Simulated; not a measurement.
**Heating and cooling a random packing of Al$_{5}$Ag$_{19}$**

A packing of 24 atoms, thrown in at random and pushed apart as soft spheres with like charges further apart (19 Ag, 5 Al) went through Langevin stages in a fixed cell of 17.88 Å³/atom, at one k point, without spin and with a Fermi–Dirac width of kT (0.05 eV at least). Level of theory: DFT PBE, scalar-relativistic, plane waves, PAW.

```
thermostat (K) duration (fs) friction (1/fs) cutoff (eV) mean T (K) mean P (GPa) mean square displacement (Å²)
          1700             72            0.030          320        1655           6.8                           0.10
          1700            198            0.030          420        1676           8.3                           0.23
          1220            150            0.030          420        1280           7.4                           0.12
           680            135            0.030          420         818           5.4                           0.12
           300            171            0.030          420         312           2.8                           0.05
```

Means run over the second half of a stage; pressure includes the kinetic part; displacements count from the stage's start, the atoms' common shift taken off. In so short a run the atoms moved about a bond length or less in the hot stages, so this is an annealed packing, not a quenched equilibrium liquid.

Cell and atoms were then relaxed on coarser meshes and computed once more: Plane waves to 420 eV, a k mesh through Γ of 3×4×4 on the computed 24-atom cell and Gaussian smearing (0.10 eV); no spin polarisation.

Task: What structure is left?

Result: One draw of many: 17.48 Å³/atom with no gap on the mesh, 0.02 eV/atom below the elements' standard states (static lattices, no corrections for gases) (a random packing after short dynamics, relaxed).

Counting as bonded all pairs within 1.3 times the summed covalent radii:

```
atom → neighbour mean count mean length (Å) spread (Å)
         Ag → Ag       10.63             3.04        0.24
         Ag → Al        2.37             2.82        0.17
         Al → Ag        9.00             2.82        0.17
         Al → Al        1.20             3.02        0.04
```

Angles between all pairs of such bonds at an atom (mean ± spread): 96 ± 34° at Ag, 98 ± 33° at Al.

```
CELL_PARAMETERS angstrom
7.00815 -1.00937 -0.04544
-1.00342 7.59712 0.00542
0.00038 0.03175 8.03096
ATOMIC_POSITIONS crystal
Ag 0.58558 0.26903 0.13861
Ag 0.91807 0.84484 0.46752
Ag 0.57198 0.95470 0.94541
Ag 0.92522 0.15291 0.67507
Ag 0.21796 0.65448 0.45635
Ag 0.25583 0.44413 0.17862
Ag 0.57422 0.75264 0.24990
Ag 0.56983 0.74128 0.65488
Ag 0.91402 0.84043 0.87996
Ag 0.25962 0.91587 0.18749
Ag 0.59378 0.06124 0.44357
Ag 0.59680 0.28335 0.76171
Ag 0.22777 0.17444 0.94050
Ag 0.27568 0.95261 0.67944
Ag 0.90514 0.05229 0.17510
Ag 0.21567 0.65514 0.90126
Ag 0.60286 0.45213 0.44539
Ag 0.91149 0.61857 0.17535
Ag 0.23413 0.18219 0.42128
Al 0.57390 0.56994 0.96023
Al 0.92250 0.33361 0.96790
Al 0.92309 0.33380 0.37754
Al 0.90847 0.56798 0.67440
Al 0.28247 0.41313 0.67853
```

The final mesh leaves forces up to 0.26 eV/Å and stresses up to 0.8 GPa: the relaxation ran on a coarser mesh, so the cell's shape, its bonds and its energy belong partly to that mesh.

The relaxation stopped before its thresholds.

The k mesh is coarse.

Cost: 6 runs of about 55 core-minutes in all (earlier runs that led there not counted), on Arm Neoverse V2 (shared hosts).